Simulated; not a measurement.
Theory: DFT PBE, scalar-relativistic, plane waves, PAW. Cutoff 420 eV, Γ-centred meshes of about 0.25 Å⁻¹ or finer for metals and 0.3 Å⁻¹ for insulators (2π included), Gaussian smearing. No spin polarisation.

Temperature and zero-point effects are left out.

Compare these two cells of K₃HF₄, each relaxed at this level.

1.

```
K H F
1.0
     3.44962    0.00000    0.00000
     0.00000    3.59341    0.00000
     0.00000    0.00000   11.51675
K H F
3 1 4
Cartesian
  0.0000 0.0000 8.1296
  0.0000 0.0000 3.3872
  0.0000 1.7967 0.0000
  1.7248 1.7967 5.7584
  1.7248 0.0000 1.5424
  1.7248 1.7967 4.6099
  1.7248 0.0000 9.9744
  1.7248 1.7967 6.9069
```

2.

```
K H F
1.0
     5.76873    0.00000    0.00000
     0.00000    3.97157    0.00000
    -1.64819    0.00000    7.29037
K H F
3 1 4
Cartesian
  5.4713 1.9858 0.0263
  -0.3641 0.0000 4.2174
  2.8115 1.9858 2.4831
  2.5625 0.0000 0.1648
  3.7251 1.9858 4.7785
  3.5786 0.0000 0.8228
  0.3009 1.9858 2.5800
  -0.0361 0.0000 6.9137
```

Task: Which is lower in energy, and by how much?

Result: They are level within the accuracy (2 meV/atom apart, with cell 1 the lower in these runs). Cell 1 has space group Pmmm (No. 47), 17.8 Å³/atom and a gap of 4.90 eV on its mesh; cell 2 has space group Pm (No. 6), 20.9 Å³/atom and a gap of 4.78 eV. Counting F or H atoms around K (for each partner element, those within 1.25 times its shortest distance or 1.15 times the sum of covalent radii, where it is the nearest in units of that sum or under 1.3; a slash parts the counts of unlike sites), cell 1 has K 6/8 and cell 2 has K 4/5/6. Both come from trial cells of a structure search, whose lowest cell (Pm, 17.7 Å³/atom) lies 18 meV/atom below the lower of the two.

Kohn–Sham gaps at this level usually fall short of measured ones. With hydrogen, zero-point motion can shift such differences by 10 meV/atom or more. With atoms moved at random, cell 1 (by 18 meV/atom) fell into a lower structure and cell 2 came back. Some structure types and database cells were kept out of the candidates from the start, so a known form may be missing.

Wall times, where recorded: PBE cell relaxation (3 runs, 8 atoms), 73 s to 1.9 min each on one thread; PBE phonon run, 8.8 min on 3 threads. They ran on Intel Xeon Platinum 8259CL (Skylake/Cascade Lake). Launch command of the longest: `dft run input.yaml --threads 3 --pin off --max-ram 7680MiB --backend cpu --events-out ev --progress --plain --runs-dir out`. The times give a sense of scale, and aren't a controlled comparison. The hosts were shared with other jobs. The program was a development build.
